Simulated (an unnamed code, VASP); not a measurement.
# Cross-check of Ga12Sb5As7 (generalised stacking fault on (111) (shuffle set) of a GaAs-GaSb solid solution) between VASP and the unnamed code

Wanted: the spread between two codes on one cell, functional and k mesh. The cell is taken from a series of runs on this material, whose earlier steps may have relaxed, scaled, displaced or heated it; both programs get it as it stands.

Calculated with the unnamed code; plane waves, with VASP 6.6.1 beside it; PBE.

## 1. The starting structure

The cell holds 48 atoms: 24 Ga, 10 Sb and 14 As. Its edges and angles: a = 8.267 Å, b = 7.159 Å, c = 20.252 Å, α = 90.0°, β = 89.0°, γ = 90.0°. As first built, before any earlier steps moved the atoms or strained the cell (in the runner's words): zinc-blende GaAs (a = 5.8453 A), cell with z along [111], 2 x 1 x 2 periods; the third cell vector is tilted by 0.083 of 1/2[1-10] and lengthened by 0 A, so the cell holds one fault (shuffle set); displaced by a Gaussian of 0.01 A; 10 of 24 As sites given to Sb at random (lattice constant by Vegard's rule between GaAs and GaSb). The structure's axis is c.

## 2. VASP: single point, PBE

A single point takes one fixed geometry, so differences don't come from the geometry; what else differs is listed under the comparison.

Lines of VASP's logs that name or quote its potential files are left out.

INCAR

```
SYSTEM = Ga12Sb5As7
PREC = Accurate
ENCUT = 500
EDIFF = 1E-06
NELM = 120
ISMEAR = -1
SIGMA = 0.05
LREAL = Auto
ALGO = Normal
GGA = PE
NBANDS = 256
LORBIT = 11
LWAVE = .FALSE.
LCHARG = .FALSE.
ISIF = 2
LASPH = .TRUE.
GGA_COMPAT = .FALSE.
EFERMI = MIDGAP
KPAR = 4
```

POSCAR

```
Ga12Sb5As7
1.0
    8.2665000000      0.0000000000      0.0000000000
    0.0000000000      7.1590000000      0.0000000000
    0.3444700000      0.0000000000     20.2487100000
Ga Sb As
24 10 14
Direct
    0.7126600000      0.4994900000      0.9376800000
    0.7455900000      0.8300000000      0.1039600000
    0.2118900000      0.4995400000      0.9375800000
    0.2459400000      0.8292800000      0.1045400000
    0.4607900000      0.9995600000      0.9383700000
    0.4967900000      0.3333200000      0.1037600000
    0.4875400000      0.6659300000      0.2709000000
    0.7405300000      0.1679300000      0.2704500000
    0.7293900000      0.4997800000      0.4372300000
    0.7279500000      0.8345700000      0.6035000000
    0.9630600000      0.9994400000      0.9381300000
    0.9942000000      0.3345200000      0.1045200000
    0.9903700000      0.6683000000      0.2699200000
    0.2358600000      0.1645400000      0.2712100000
    0.2318300000      0.5001000000      0.4367200000
    0.2258100000      0.8358000000      0.6040700000
    0.4822100000      0.9994200000      0.4369500000
    0.4745800000      0.3327700000      0.6040000000
    0.4662700000      0.6669200000      0.7715300000
    0.7187200000      0.1680200000      0.7705200000
    0.9808500000      0.9978200000      0.4370500000
    0.9768500000      0.3333300000      0.6039700000
    0.9701500000      0.6672200000      0.7716900000
    0.2175300000      0.1666200000      0.7706100000
    0.7468900000      0.4992000000      0.0632100000
    0.7346400000      0.1663300000      0.3956400000
    0.7279400000      0.4992500000      0.5625300000
    0.7188900000      0.8341700000      0.7283000000
    0.9973100000      0.0007800000      0.0625400000
    0.9834500000      0.6674800000      0.3962000000
    0.4628800000      0.6674600000      0.8955200000
    0.7118900000      0.1666400000      0.8962300000
    0.9758800000      0.0022000000      0.5625300000
    0.2144200000      0.1641600000      0.8957000000
    0.7391700000      0.8338800000      0.2295000000
    0.2481600000      0.4992000000      0.0617700000
    0.2404300000      0.8340000000      0.2287800000
    0.4978200000      0.9992500000      0.0625500000
    0.4913900000      0.3356000000      0.2293400000
    0.4828900000      0.6647800000      0.3951600000
    0.9905100000      0.3338200000      0.2294500000
    0.2354700000      0.1673400000      0.3957000000
    0.2272700000      0.5007800000      0.5630400000
    0.2200000000      0.8316800000      0.7296500000
    0.4759300000      0.0001900000      0.5622700000
    0.4700200000      0.3331100000      0.7296700000
    0.9686200000      0.3314100000      0.7292500000
    0.9603200000      0.6654300000      0.8960900000
```

KPOINTS

```
Automatic mesh
0
Gamma
2 2 1
0 0 0
```

PAW data sets: Ga_d, Sb and As (PBE family, release 64).

Started as:

```bash
$ mpirun -np 8 vasp_std
```

Numbers of over 12 decimals in the logs are rounded to 6 here.

The log of the run:

```text
[banner, memory and clock lines left out]
running    8 mpi-ranks, on    1 nodes
[...]
|                                                                             |
|           W    W    AA    RRRRR   N    N  II  N    N   GGGG   !!!           |
|           W    W   A  A   R    R  NN   N  II  NN   N  G    G  !!!           |
|           W    W  A    A  R    R  N N  N  II  N N  N  G       !!!           |
|           W WW W  AAAAAA  RRRRR   N  N N  II  N  N N  G  GGG   !            |
|           WW  WW  A    A  R   R   N   NN  II  N   NN  G    G                |
|           W    W  A    A  R    R  N    N  II  N    N   GGGG   !!!           |
|                                                                             |
|     For optimal performance we recommend to set                             |
|       NCORE = 2 up to number-of-cores-per-socket                            |
|     NCORE specifies how many cores store one orbital (NPAR=cpu/NCORE).      |
|     This setting can greatly improve the performance of VASP for DFT.       |
|     The default, NCORE=1 might be grossly inefficient on modern             |
|     multi-core architectures or massively parallel machines. Do your        |
|     Unfortunately you need to use the default for GW and RPA                |
|     calculations (for HF NCORE is supported but not extensively tested      |
|     yet).                                                                   |
|                                                                             |

 LDA part: xc-table for (Slater+PW92), standard interpolation
 POSCAR, INCAR and KPOINTS ok, starting setup
[...]
entering main loop
       N       E                     dE             d eps       ncg     rms          rms(c)
DAV:   1     0.509959164440E+04    0.50996E+04   -0.16669E+05  2048   0.224E+03
DAV:   2     0.106708804334E+04   -0.40325E+04   -0.39178E+04  2072   0.638E+02
DAV:   3    -0.488645105257E+02   -0.11160E+04   -0.10373E+04  2480   0.222E+02
DAV:   4    -0.177529685783E+03   -0.12867E+03   -0.12454E+03  2448   0.703E+01
[...]
DAV:  15    -0.184627019461E+03   -0.16328E-04   -0.15826E-04  2872   0.528E-02    0.559E-03
DAV:  16    -0.184627020498E+03   -0.10373E-05   -0.10654E-05  2328   0.172E-02    0.325E-03
DAV:  17    -0.184627020563E+03   -0.64698E-07   -0.25885E-06  1536   0.157E-02
   1 F= -.18462702E+03 E0= -.18461049E+03  d E =-.330584E-01
```

Parts of OUTCAR (step 2):

```text
  Total       32.4674556     26.3465845     24.7797826      0.6590969      0.6133608     -3.5177544
  in kB       43.4097660     35.2260147     33.1311631      0.8812284      0.8200781     -4.7033219
  external PRESSURE =      37.2556479 kB  Pullay stress =       0.0000000 kB

 POSITION                                       TOTAL-FORCE (eV/Angst)
 -----------------------------------------------------------------------------------
      6.21421      3.57585     18.98681         0.813162      0.515812     -0.158472
      6.19923      5.94197      2.10506        -0.856737      0.793392      0.958843
      2.07456      3.57621     18.98479        -0.867470      0.454923      0.738620
      2.06907      5.93682      2.11680         0.994676     -0.399897      0.273735
      4.13236      7.15585     19.00078         0.288772     -0.066383      1.239358
      4.14246      2.38624      2.10101        -1.104466     -0.750101      0.595362
      4.12357      4.76739      5.48538         0.058745      0.050535     -0.031635
      6.21475      1.20221      5.47626        -0.116238     -0.073251     -1.139156
      6.18012      3.57793      8.85334        -0.841732      0.534757     -0.337248
      6.22549      5.97469     12.22010        -1.255115      0.345129     -0.336377
      8.28429      7.15499     18.99592        -0.183751     -1.101412     -0.407631
      8.25456      2.39483      2.11640         1.276893      0.426505      0.845074
      8.27987      4.78436      5.46553        -0.097002     -0.052547     -0.936543
      2.04316      1.17794      5.49165         0.252067      0.148772     -0.046339
[...]
-----------------------------------------------------------------------------------
    total drift:                                0.017673     -0.012724     -0.053602

  FREE ENERGIE OF THE ION-ELECTRON SYSTEM (eV)
  ---------------------------------------------------
  free  energy   TOTEN  =      -184.6270205632 eV

  energy  without entropy=     -184.5939621919  energy(sigma->0) =     -184.61049138

[... 3 further parts left out ...]
[key lines of the parts left out:]
E-fermi :   4.5872
```

The run ends at a pressure of 3.73 GPa, with forces up to 1.6 eV/Å.

## 3. The unnamed code: single point, PBE

The unnamed code runs on its default PAW (the set named soft_2) files.

The same cell, functional, mesh and smearing now go to the unnamed code, which takes its cutoff from its data sets.

input.yaml

```yaml
crystal:
  lattice:
    - [8.2665, 0.0, 0.0]
    - [0.0, 7.159, 0.0]
    - [0.34447, 0.0, 20.24871]
  atoms:
    - { symbol: Ga, position: [0.71266, 0.49949, 0.93768] }
    - { symbol: Sb, position: [0.74689, 0.4992, 0.06321] }
    - { symbol: Ga, position: [0.74559, 0.83, 0.10396] }
    - { symbol: As, position: [0.73917, 0.83388, 0.2295] }
    - { symbol: Ga, position: [0.21189, 0.49954, 0.93758] }
    - { symbol: As, position: [0.24816, 0.4992, 0.06177] }
    - { symbol: Ga, position: [0.24594, 0.82928, 0.10454] }
    - { symbol: As, position: [0.24043, 0.834, 0.22878] }
    - { symbol: Ga, position: [0.46079, 0.99956, 0.93837] }
    - { symbol: As, position: [0.49782, 0.99925, 0.06255] }
    - { symbol: Ga, position: [0.49679, 0.33332, 0.10376] }
    - { symbol: As, position: [0.49139, 0.3356, 0.22934] }
    - { symbol: Ga, position: [0.48754, 0.66593, 0.2709] }
    - { symbol: As, position: [0.48289, 0.66478, 0.39516] }
    - { symbol: Ga, position: [0.74053, 0.16793, 0.27045] }
    - { symbol: Sb, position: [0.73464, 0.16633, 0.39564] }
    - { symbol: Ga, position: [0.72939, 0.49978, 0.43723] }
    - { symbol: Sb, position: [0.72794, 0.49925, 0.56253] }
    - { symbol: Ga, position: [0.72795, 0.83457, 0.6035] }
    - { symbol: Sb, position: [0.71889, 0.83417, 0.7283] }
    - { symbol: Ga, position: [0.96306, 0.99944, 0.93813] }
    - { symbol: Sb, position: [0.99731, 0.00078, 0.06254] }
    - { symbol: Ga, position: [0.9942, 0.33452, 0.10452] }
    - { symbol: As, position: [0.99051, 0.33382, 0.22945] }
    - { symbol: Ga, position: [0.99037, 0.6683, 0.26992] }
    - { symbol: Sb, position: [0.98345, 0.66748, 0.3962] }
    - { symbol: Ga, position: [0.23586, 0.16454, 0.27121] }
    - { symbol: As, position: [0.23547, 0.16734, 0.3957] }
    - { symbol: Ga, position: [0.23183, 0.5001, 0.43672] }
    - { symbol: As, position: [0.22727, 0.50078, 0.56304] }
    - { symbol: Ga, position: [0.22581, 0.8358, 0.60407] }
    - { symbol: As, position: [0.22, 0.83168, 0.72965] }
    - { symbol: Ga, position: [0.48221, 0.99942, 0.43695] }
    - { symbol: As, position: [0.47593, 0.00019, 0.56227] }
    - { symbol: Ga, position: [0.47458, 0.33277, 0.604] }
    - { symbol: As, position: [0.47002, 0.33311, 0.72967] }
    - { symbol: Ga, position: [0.46627, 0.66692, 0.77153] }
    - { symbol: Sb, position: [0.46288, 0.66746, 0.89552] }
    - { symbol: Ga, position: [0.71872, 0.16802, 0.77052] }
    - { symbol: Sb, position: [0.71189, 0.16664, 0.89623] }
    - { symbol: Ga, position: [0.98085, 0.99782, 0.43705] }
    - { symbol: Sb, position: [0.97588, 0.0022, 0.56253] }
    - { symbol: Ga, position: [0.97685, 0.33333, 0.60397] }
    - { symbol: As, position: [0.96862, 0.33141, 0.72925] }
    - { symbol: Ga, position: [0.97015, 0.66722, 0.77169] }
    - { symbol: As, position: [0.96032, 0.66543, 0.89609] }
    - { symbol: Ga, position: [0.21753, 0.16662, 0.77061] }
    - { symbol: Sb, position: [0.21442, 0.16416, 0.8957] }
kpoints:
  mp_grid: { grid: [2, 2, 1] }
hamiltonian:
  xc: pbe
scf:
  occupations: { method: fermi_dirac, width: 0.05 }
output:
  forces: true
  stress: true
  populations: true
  dos:
    method: { smearing: { sigma: 0.1 } }
    de: 0.1
    projected: { site_lists: { As: [As], Ga: [Ga], Sb: [Sb] } }
  eigenvalues: true
  write_density: true
  write_potential: true
  volumetric_format: npy
```

Started as:

```bash
$ dft run input.yaml --threads 8 --pin off --max-ram 15872MiB --backend cpu --events-out ev --progress --plain --runs-dir out
```

The log of the run:

```text
Engine: dft, aarch64-unknown-linux-gnu
Pseudopotentials: kind: paw
Pseudopotential: Ga, paw, valence charge 13, recommended cutoff 420 eV (normal), Ga.paw
Pseudopotential: Sb, paw, valence charge 15, recommended cutoff 420 eV (normal), Sb.paw
Pseudopotential: As, paw, valence charge 15, recommended cutoff 420 eV (normal), As.paw
Functional definition: PBE
  parameter kappa = 0.804
  parameter beta = 0.066725
  exchange = pbe_x(kappa = kappa, mu = beta*pi^2/3)
  correlation = pbe_c(beta = beta)
Crystal: 48 atoms, lattice volume = 1198.316 Å³
Basis set: ecut = 420 eV, 23399 PW (Γ), exchange–correlation on 120×96×288 points (8 copies of the dense FFT grid, shifted against one another)
Bands: 404, of which v1, the nominal top of the filled ones, is band 336 counted from 1 (335 counted from 0)
Symmetry: 1 space group operations
Space group: P1 (ITA 1), of the structure as read, at distance tolerance 1.1e-4 Å
k-points: 4
Non-local potential: Ga, projectors of the file, l = 0: 2, l = 1: 2, l = 2: 3, l = 3: 1
Non-local potential: Sb, projectors of the file, l = 0: 2, l = 1: 2, l = 2: 2, l = 3: 2
Non-local potential: As, projectors of the file, l = 0: 2, l = 1: 2, l = 2: 3, l = 3: 1
PAW form: soft (Blöchl's): semilocal exchange-correlation on the pseudo side does not see the compensation charge
PAW one-centre angular grid: Ga, 590 points (default); XC on 64 Gauss nodes
PAW one-centre angular grid: Sb, 590 points (default); XC on 64 Gauss nodes
PAW one-centre angular grid: As, 590 points (default); XC on 64 Gauss nodes
Initial density: superposition of atomic densities (neutral atoms: chi_scale 0, normalization atom), corrected by the library's trained network
Initial wavefunctions: pseudopotential atomic-orbital guess
Functional: x = pbe(κ = 0.804, μ = 0.219515), c = pbe(β = 0.066725)
SCF iter   1: F=—  HF=-223631.531555 eV  |F-HF|=—  |Δ(HF+E_count)|=         —  Δρ=1.62e-3  dr2=5.46e-2  ethr=1.77e-3  ⟨swp⟩=6.0  Hψ=5862  notcnv=0  defer=7
preconditioner: auto → LDOS  [insulator: Δε(μ)=0.130 eV  Ē_g=14.145 eV  σ=0.050 eV  W_gap=0.57  n_scr=314 (ndim 8)  ℏωp=22.3 eV  f_vac=0.088  D(μ)=3.92/eV (n_scr^D=6)  ε∞_Penn≈3.5  β→1.0]
SCF iter   2: F=—  HF=-223631.502801 eV  |F-HF|=—  |Δ(HF+E_count)|=   2.88e-2  Δρ=1.36e-3  dr2=4.38e-2  ethr=8.13e-6  ⟨swp⟩=2.0  Hψ=2974  notcnv=0  defer=218
SCF iter   3: F=—  HF=-223631.489258 eV  |F-HF|=—  |Δ(HF+E_count)|=   1.35e-2  Δρ=3.05e-4  dr2=3.51e-3  ethr=6.52e-6  ⟨swp⟩=2.0  Hψ=2478  notcnv=0  defer=218
SCF iter   4: F=—  HF=-223631.488263 eV  |F-HF|=—  |Δ(HF+E_count)|=   9.95e-4  Δρ=6.32e-5  dr2=9.54e-5  ethr=5.23e-7  ⟨swp⟩=2.0  Hψ=2465  notcnv=0  defer=218
SCF iter   5: F=—  HF=-223631.488318 eV  |F-HF|=—  |Δ(HF+E_count)|=   5.48e-5  Δρ=3.65e-5  dr2=2.45e-5  ethr=1.42e-8  ⟨swp⟩=2.0  Hψ=2514  notcnv=0  defer=210
SCF iter   6: F=—  HF=-223631.488319 eV  |F-HF|=—  |Δ(HF+E_count)|=   1.14e-6  Δρ=9.67e-6  dr2=1.19e-6  ethr=3.65e-9  ⟨swp⟩=2.0  Hψ=2512  notcnv=0  defer=187
SCF iter   7: F=—  HF=-223631.488320 eV  |F-HF|=—  |Δ(HF+E_count)|=   1.22e-6  Δρ=2.85e-6  dr2=1.20e-7  ethr=1.77e-10  ⟨swp⟩=2.0  Hψ=2517  notcnv=0  defer=155
SCF iter   8: F=-223631.488321 eV  HF=-223631.488321 eV  |F-HF|=6.90e-9  |Δ(HF+E_count)|=   1.75e-7  Δρ=8.45e-7  dr2=1.70e-8  ethr=1.49e-11  ⟨swp⟩=14.5  Hψ=12538  notcnv=0
SCF 1 converged in 8 iterations: F = -223631.488321 eV  dr2 = 1.70e-8
  greatest PAW one-centre occupation: 0.999 electrons in one spin orbital (limit 2), on the As atom at site 45 (counted from 0), in its partial waves of l = 2
SCF converged after 8 iterations
Free energy (F): -223631.488321 eV
Harris-Foulkes:  -223631.488321 eV  (|F-HF|=6.90e-9)
Internal energy: -223631.455008 eV  (E = F + TS)
E sigma→0 (E₀):  -223631.471664 eV
Entropy (-TS):   -0.033313 eV (-0.694 meV/atom)
Fermi energy:    8.184226 eV
--- Per-component energies (eV) ---
  E_band       = -6967.773429
  E_kinetic    = 6309.200986
  E_local      = -94094.099328  (includes V_loc(G=0)·N_el)
  E_nonlocal   = 4437.116559
  E_hartree    = 45719.452815
  E_xc         = -4153.009327
  E_vxc        = -3466.491730  (∫ρ·V_xc dr)
  E_paw        = -119193.302283  (= ΣΔE_a)
  E_vpaw       = -11592.401397  (= ΣTr[D̂ρ^β])
  E_aug_tail   = -0.002611  (compensation charges beyond the density's cutoff)
  E_ewald      = -62656.811818
  E_smearing   = -0.033313  (= −TS)
  E_closure    = 0.000000  (closes the sum)
  Σ components = -223631.488321   (vs F -223631.488321, Δ=0.00e0)
--- Forces (eV/Å), atoms counted from 1 ---
  atom   1  Ga     0.81169895     0.51486839    -0.16166359
  atom   2  Sb    -0.10230047     0.10213495    -0.39233686
  atom   3  Ga    -0.85521796     0.79099967     0.95506515
  atom   4  As    -0.03385563     0.04504180    -0.14996954
  atom   5  Ga    -0.86541384     0.45296661     0.73633263
  atom   6  As    -0.34248969    -0.02536561     0.10517661
[...]
k-point 3: bands = [... 332 lower, 7.1407, 7.1829, 7.2908, 7.3557, 9.7746, 9.7778, 9.8461, 9.8972, ... 64 higher]
--- Löwdin populations: 48 sites ---
  site symbol       q [e]
     0     Ga     13.2297
     1     Sb     14.6058
     2     Ga     13.1305
     3     As     15.0329
     4     Ga     13.1358
     5     As     15.0332
     6     Ga     13.0327
     7     As     15.0230
     8     Ga     13.2398
     9     As     15.0320
    10     Ga     13.0340
    11     As     15.0330
    12     Ga     12.9432
    13     As     15.0249
    14     Ga     13.0374
    15     Sb     14.6111
    16     Ga     13.2313
    17     Sb     14.6166
    18     Ga     13.2359
    19     Sb     14.6210
    20     Ga     13.2333
    21     Sb     14.6207
    22     Ga     13.1320
    23     As     15.0252
[...]
40     Ga     13.2375
    41     Sb     14.6063
    42     Ga     13.1374
    43     As     15.0257
    44     Ga     13.0391
    45     As     15.0230
    46     Ga     13.0404
    47     Sb     14.6118
  spilling = 0.001506 (of n_electrons = 672.000000)
```

Wall time 65 s (8 threads of Arm Neoverse V1, shared host); peak memory 8 GiB.

## 4. Comparison

Known differences besides the potentials themselves: the data sets hold 672 valence electrons in the unnamed code (on its default PAW (the set named soft_2) files) and 432 in VASP; the cutoff is 420 eV in the unnamed code and 500 eV in VASP (PREC = Accurate, projectors in real space). Total energies have different zeros and are not compared.

Both answers:

```tsv
quantity	unnamed code	VASP	difference
pressure (GPa)	3.60	3.73	-0.13
gap on the k mesh (eV)	0.127	0.129	-0.002
```

Forces on 10 of the 48 atoms, those with the largest forces and the largest differences (eV/Å; atoms numbered as in POSCAR):

```tsv
atom	unnamed code x, y, z	VASP x, y, z
Ga2	-0.855, 0.791, 0.955	-0.857, 0.793, 0.959
Ga6	-1.099, -0.747, 0.591	-1.104, -0.750, 0.595
Ga10	-1.250, 0.346, -0.339	-1.255, 0.345, -0.336
Ga12	1.271, 0.427, 0.842	1.277, 0.427, 0.845
Ga19	-0.780, -0.557, -1.034	-0.781, -0.558, -1.036
Ga21	1.172, 0.768, -0.231	1.177, 0.771, -0.228
Ga22	0.970, 0.661, 0.890	0.973, 0.663, 0.894
Sb25	-0.102, 0.102, -0.392	-0.099, 0.102, -0.400
Sb28	0.046, -0.078, 0.107	0.037, -0.079, 0.104
Sb29	-0.017, -0.107, 0.090	-0.011, -0.107, 0.086
```

The forces differ by 2.7 meV/Å r.m.s., which is 0.5 % of the r.m.s. force of 0.504 eV/Å (both taken over all components). A gap on the mesh is an upper bound, since the band edges may lie between its points.

## 5. What came out

```json
{"r.m.s. force difference (single point, PBE)": "0.53 % of the r.m.s. force"}
```

In words: The r.m.s. force difference is 0.53 % of the r.m.s. force (single point, PBE), within the 3 % picked in this series as the mark of a large difference. The data sets hold unlike numbers of valence electrons (672 in the unnamed code and 432 in VASP), so part of the differences may come from the potentials. Such differences can come from data sets, numerical settings and the points named under the comparisons, not from the functional's error against experiment.

[Lines on the potential files, build, host, timing and source positions are cut from VASP's logs without a mark.]

[Logs are printed without paths, hosts, clocks, repeated set-up lines and the standing remarks that a program may print on its own settings, such as how far it seeks lower states.]

[Hosts, paths, dates, database ids (printed as entryN), source tags and the programs' standing remarks are cut or masked in the printed files.]

[VASP runs that did not converge can be left out without a line of their own.]
